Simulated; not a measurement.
An input:

```yaml
crystal:
  lattice:
    - [4.4361728639, 0.0, 0.0]
    - [-2.2180864319, 3.8418383957, 0.0]
    - [0.0, 0.0, 2.3721741271]
  atoms:
    - { symbol: V, position: [1.0, 1.0, 0.0] }
    - { symbol: V, position: [0.3333333333, 0.6666666667, 0.5] }
    - { symbol: V, position: [0.6666666667, 0.3333333333, 0.5] }
hamiltonian:
  xc: r2scan
  pseudopotentials:
    kind: paw
    paw:
      V: "pseudopotentials/V.paw"
basis:
  ecutwfc: 500
  fft_grid_basis: typed
kpoints:
  mp_grid: { grid: [9, 9, 15], shift: [0, 0, 0] }
magnetization:
  spin_polarized: false
scf:
  occupations: { method: fermi_dirac, width: 0.1 }
  lower_state_search: "off"
output:
  stress: true
```

Output

```
Engine: dft, x86_64-unknown-linux-gnu
Pseudopotentials: kind: paw
Pseudopotential: V, paw, valence charge 13, recommended cutoff 500 eV (meta_gga) 
Functional definition: r2SCAN
  parameter k0 = 0.174
  parameter k1 = 0.065
  parameter a1 = 4.9479
  exchange = r2scan_x(k0 = k0, k1 = k1, a1 = a1)
  correlation = r2scan_c
Crystal: 3 atoms, lattice volume = 40.429 Å³
Basis set: ecut = 500 eV, 1035 PW (Γ), exchange–correlation on 144×144×72 points (64 copies of the dense FFT grid, shifted against one another)
Bands: 24, of which v1, the nominal top of the filled ones, is band 20 counted from 1 (19 counted from 0)
Symmetry: 24 space group operations
Space group: P6/mmm (ITA 191), of the structure as read, at distance tolerance 3.4e-5 Å
k-points: 96 of 1215
Non-local potential: V, projectors of the file, l = 0: 3, l = 1: 2, l = 2: 3, l = 3: 1
PAW form: soft (Blöchl's): semilocal exchange-correlation on the pseudo side does not see the compensation charge
PAW frozen core: V, regenerated for the run's functional (the file was generated under x = pbe(κ = 0.804, μ = 0.2195149727645171), c = pbe(β = 0.06672455060314922))
PAW one-centre angular grid: V, 590 points (default); XC on 160 Gauss nodes
Initial density: superposition of atomic densities (neutral atoms: chi_scale 0, normalization atom), corrected by the library's trained network
Initial wavefunctions: pseudopotential atomic-orbital guess
Functional: x = r2scan, c = r2scan; τ floored in thin density (d = 2e-4 eV/Å³)
SCF iter   1: F=-8750.836890 eV  HF=-8750.811939 eV  |F-HF|=2.50e-2  |Δ(HF+E_count)|=         —  Δρ=1.86e-2  dr2=1.04e-1  dr2_τ=6.85e-2  ethr=1.77e-3  ⟨swp⟩=3.5  Hψ=7902  notcnv=0
SCF iter   2: F=-8750.877565 eV  HF=-8750.907475 eV  |F-HF|=2.99e-2  |Δ(HF+E_count)|=   9.55e-2  Δρ=9.26e-3  dr2=4.28e-2  dr2_τ=1.97e-3  ethr=2.67e-4  ⟨swp⟩=2.0  Hψ=5359  notcnv=0
SCF iter   3: F=-8749.983084 eV  HF=-8750.973942 eV  |F-HF|=9.91e-1  |Δ(HF+E_count)|=   6.65e-2  Δρ=3.80e-2  dr2=1.06e0  dr2_τ=2.29e-2  ethr=1.10e-4  ⟨swp⟩=3.1  Hψ=4849  notcnv=0  recentre
SCF iter   4: F=-8750.908611 eV  HF=-8750.908275 eV  |F-HF|=3.37e-4  |Δ(HF+E_count)|=   6.57e-2  Δρ=4.04e-3  dr2=4.22e-3  dr2_τ=4.09e-4  ethr=1.10e-4  ⟨swp⟩=2.2  Hψ=4258  notcnv=0
SCF iter   5: F=-8750.910781 eV  HF=-8750.911041 eV  |F-HF|=2.60e-4  |Δ(HF+E_count)|=   2.77e-3  Δρ=8.74e-4  dr2=3.92e-4  dr2_τ=1.55e-5  ethr=1.08e-5  ⟨swp⟩=2.0  Hψ=4088  notcnv=0
SCF iter   6: F=-8750.911037 eV  HF=-8750.911087 eV  |F-HF|=5.04e-5  |Δ(HF+E_count)|=   4.64e-5  Δρ=2.76e-4  dr2=5.30e-5  dr2_τ=1.76e-6  ethr=1.00e-6  ⟨swp⟩=2.0  Hψ=3303  notcnv=0
SCF iter   7: F=-8750.911078 eV  HF=-8750.911082 eV  |F-HF|=4.36e-6  |Δ(HF+E_count)|=   5.14e-6  Δρ=8.70e-5  dr2=4.87e-6  dr2_τ=6.69e-8  ethr=1.36e-7  ⟨swp⟩=1.5  Hψ=2359  notcnv=0
SCF iter   8: F=-8750.911082 eV  HF=-8750.911082 eV  |F-HF|=6.25e-8  |Δ(HF+E_count)|=   1.94e-7  Δρ=1.26e-5  dr2=8.78e-8  dr2_τ=1.54e-9  ethr=2.56e-10  ⟨swp⟩=3.0  Hψ=7663  notcnv=0
SCF 1 converged in 8 iterations: F = -8750.911082 eV  dr2 = 8.78e-8
SCF converged after 8 iterations
Free energy (F): -8750.911082 eV
Harris-Foulkes:  -8750.911082 eV  (|F-HF|=6.25e-8)
Internal energy: -8750.796133 eV  (E = F + TS)
E sigma→0 (E₀):  -8750.853607 eV
Entropy (-TS):   -0.114949 eV (-38.316 meV/atom)
Fermi energy:    16.695521 eV
--- Per-component energies (eV) ---
  E_band       = -480.771650
  E_kinetic    = 1010.038426
  E_local      = -2706.240397  (includes V_loc(G=0)·N_el)
  E_nonlocal   = -136.086354
  E_hartree    = 1241.376368
  E_xc         = -380.127587
  E_vxc        = -553.344873  (∫ρ·V_xc dr)
  E_paw        = -3364.458284  (= ΣΔE_a)
  E_vpaw       = -614.914404  (= ΣTr[D̂ρ^β])
  E_aug_tail   = 0.000521  (compensation charges beyond the density's cutoff)
  E_vtau       = 37.017531  (kinetic-family band-sum trace: ∫τ·v_τ [+ j·A + Jᵃ·Aᵃ] dr)
  E_ewald      = -4414.501483
  E_core_change = -0.797343  (= ΣΔE_core)
  E_smearing   = -0.114949  (= −TS)
  E_closure    = 0.000000  (closes the sum)
  Σ components = -8750.911082   (vs F -8750.911082, Δ=0.00e0)
--- Stress (GPa, compression-positive) ---
       -0.481062       0.000000       0.000000
        0.000000      -0.481062      -0.000000
       -0.000000      -0.000000       0.294701
  P = ⅓ Tr σ = -0.2225 GPa (-2.225 kbar)
```

Launched by

```sh
dft run input.yaml --threads 1 --pin off --max-ram 3584MiB --backend cpu --events-out ev --progress --plain --runs-dir out
```

On 1 thread of Intel(R) Xeon(R) Platinum 8259CL CPU @ 2.50GHz (Skylake/Cascade Lake) (shared host) this took about 22 s of wall time and 22 s of CPU time.
